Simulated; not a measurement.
The elements of this relaxed trial crystal are hidden behind letters.

```
lattice vectors (Å)
   3.2123    0.0000    0.0000
  -1.6062    2.7819    0.0000
   0.0000    0.0000   14.4473
fractional positions
X 0.0000 0.0000 0.0000
Z 0.6667 0.3333 0.4004
Z 0.3333 0.6667 0.5996
Z 0.6667 0.3333 0.7940
Z 0.3333 0.6667 0.2060
Q 0.0000 0.0000 0.3090
Q 0.0000 0.0000 0.6910
Q 0.0000 0.0000 0.5000
```

Level of theory: DFT PBE, scalar-relativistic, plane waves, PAW. Settings of the last relaxation (8-atom cell): 420 eV, 12×12×2 k points, Gaussian smearing of 0.10 eV, no spin polarisation.

```
Space group                                : P-3m1 (No. 164)
Conventional cell                          : a = 3.212 Å, c = 14.447 Å
Volume per atom                            : 16.14 Å³
Density                                    : 7.10 g/cm³
Formation energy                           : −1.69 eV/atom
Gap on the 12×12×2 mesh of the 8-atom cell : 0 eV (a metal)
```

Energies are uncorrected and count from the elements' standard states at the same level.

Question: X is a lanthanide, Z is a d-block element of period 5 and Q is a p-block element of period 2. Which elements are they?

Answer: X = La, Z = Zr, Q = O, so the formula is LaZr4O3. Density times volume gives a mean mass of 7.10 × 16.14/1.6605 = 69.0 u per atom, and this set has 69.0 u. Around La lie 6 La at 3.21 Å and 6 Zr at 3.51 Å; Zr on its first site is surrounded by 6 O at 2.28–2.35 Å and 9 Zr at 3.21–3.37 Å; around O on a site of symmetry 3m lie 6 Zr at 2.28–2.38 Å and 1 O at 2.76 Å; 2 more sites not described. Other sets within the hints have nearly the same mass, so mass alone doesn't settle it; this one was computed.

An odd number of electrons in the primitive cell allows no gap without spin; a larger cell or a magnetic state could open one. A structure relaxed within its symmetry needn't be a true minimum. Another cell of the same search, in P-3m1, lies 255 meV/atom lower, so this cell isn't the stable form at this level.

Wall times with 8 atoms in the input, where recorded: PBE single point, 15 s; PBE cell relaxation (3 runs), 29 to 88 s each. They ran on one thread of Intel Xeon 6975P-C (Granite Rapids). Launch command: `dft run input.yaml --threads 1 --pin off --max-ram 2560MiB --backend cpu --events-out ev --progress --plain --runs-dir out`. This isn't a like-for-like benchmark. The hosts were shared, and the program was a development build.
